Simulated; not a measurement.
Computed with DFT PBE, scalar-relativistic, plane waves, PAW. Settings: cutoff 420 eV, Γ-centred meshes spaced at most about 0.3 Å⁻¹, and about 0.25 Å⁻¹ or finer for metals (2π included), Gaussian smearing. No spin polarisation.

These are static total energies at zero pressure.

Question: Which of these relaxed structures of Zr₂SeS₂ is the lowest in energy?
A.

```xyz
5
Lattice="3.5931 0.0000 0.0000 -1.7965 3.1117 0.0000 0.0000 0.0000 10.4374" Properties=species:S:1:pos:R:3 pbc="T T T"
Zr    1.7965    1.0372    1.9190
Zr    1.7965    1.0372    8.5185
Se    0.0000    0.0000    0.0000
S     0.0000    0.0000    3.3738
S     0.0000    0.0000    7.0637
```

B.

```xyz
5
Lattice="4.3581 0.0000 0.0000 -2.1790 3.7742 0.0000 0.0000 0.0000 6.4414" Properties=species:S:1:pos:R:3 pbc="T T T"
Zr    0.0000    2.5161    4.6269
Zr    2.1790    1.2581    1.8145
Se    0.0000    0.0000    0.0000
S     0.0000    2.5161    2.0902
S     2.1790    1.2581    4.3512
```

Answer: A. The other, B, lies 163 meV/atom higher. Forms: A P-6m2; B P-3m1. Counting S or Se atoms around Zr (for each partner element, those within 1.25 times its shortest distance or 1.15 times the sum of covalent radii, where it is the nearest in units of that sum or under 1.3; a plus sign parts groups by distance over the sum of covalent radii): A has Zr 6; B has Zr 4+3. Both come from invented guesses. Shaken at random and relaxed again, A came back.

Weakly bound directions are ill-defined at this level, which has no dispersion term (P-6m2), and this can change margins and order among such cells. Cells without such a test can be saddle points. Some structure types and database cells were kept out of the candidates from the start, so a known form may be missing.
